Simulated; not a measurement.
Theory: DFT PBE, scalar-relativistic, plane waves, PAW. Cutoff 420 eV, Γ-centred meshes of about 0.25 Å⁻¹ or finer for metals and 0.3 Å⁻¹ for insulators (2π included), Gaussian smearing. No spin polarisation.

These relaxed cells of In2GaAs3 both derive from the wurtzite structure, more or less distorted, and differ in how In and Ga are arranged on its sites.

Cell 1.

```
CELL_PARAMETERS angstrom
4.26110 0.00000 0.00000
-2.13055 3.69022 0.00000
0.00000 0.00000 21.09357
ATOMIC_POSITIONS crystal
In 0.66667 0.33333 0.16428
In 0.33333 0.66667 0.33654
In 0.33333 0.66667 0.66428
In 0.66667 0.33333 0.83654
Ga 0.66667 0.33333 0.50035
Ga 0.33333 0.66667 0.00035
As 0.66667 0.33333 0.61888
As 0.66667 0.33333 0.29097
As 0.33333 0.66667 0.46397
As 0.33333 0.66667 0.11888
As 0.33333 0.66667 0.79097
As 0.66667 0.33333 0.96397
```

Cell 2.

```
CELL_PARAMETERS angstrom
6.38753 -3.68890 0.00000
6.38753 3.68890 0.00000
0.00000 0.00000 6.99660
ATOMIC_POSITIONS crystal
In 0.50513 0.16707 0.49942
In 0.49487 0.83293 0.99942
In 0.83293 0.49487 0.49942
In 0.16707 0.50513 0.99942
Ga 0.16083 0.83917 0.50097
Ga 0.83917 0.16083 0.00097
As 0.14971 0.85028 0.14156
As 0.51757 0.16604 0.11682
As 0.48243 0.83396 0.61682
As 0.85028 0.14971 0.64156
As 0.83396 0.48243 0.11682
As 0.16604 0.51757 0.61682
```

Problem. Which of the two orders is favoured, and by what margin per atom?

Solution. Cell 2 (Cmc2_1) is lower; cell 1 (P6_3mc) lies 21 meV/atom higher. Cell 2, 27.5 Å³/atom, no gap on its mesh: around In lie 4 As at 2.67–2.68 Å; Ga is surrounded by 4 As at 2.49–2.52 Å; As on a site of symmetry m is surrounded by 2 Ga at 2.49–2.52 Å and 2 In at 2.68 Å; around As on a site of symmetry 1 lie 1 Ga at 2.49 Å and 3 In at 2.67–2.68 Å. Cell 1, 27.6 Å³/atom, no gap on its mesh: around In on its first site lie 4 As at 2.64–2.67 Å; around In on its second site lie 4 As at 2.64–2.69 Å; around Ga lie 4 As at 2.50–2.58 Å; around As on its first site lie 1 Ga at 2.50 Å and 3 In at 2.64 Å; 2 more sites not described.

The zero gap of P6_3mc, Cmc2_1 may come from the functional, which often closes small gaps. Cells relaxed within their symmetry can be saddle points. Other orderings may lie lower.

Time and hardware: 3 of the runs behind this (PBE cell relaxation; inputs of 6 to 12 atoms) took 8.9 to 13 min of wall time each, on one thread of Intel Xeon at 2.7 GHz. Launch command: `dft run input.yaml --threads 1 --pin off --max-ram 2560MiB --backend cpu --events-out ev --progress --plain --runs-dir out`. The hosts were shared, so the times are rough. The program was a development build.
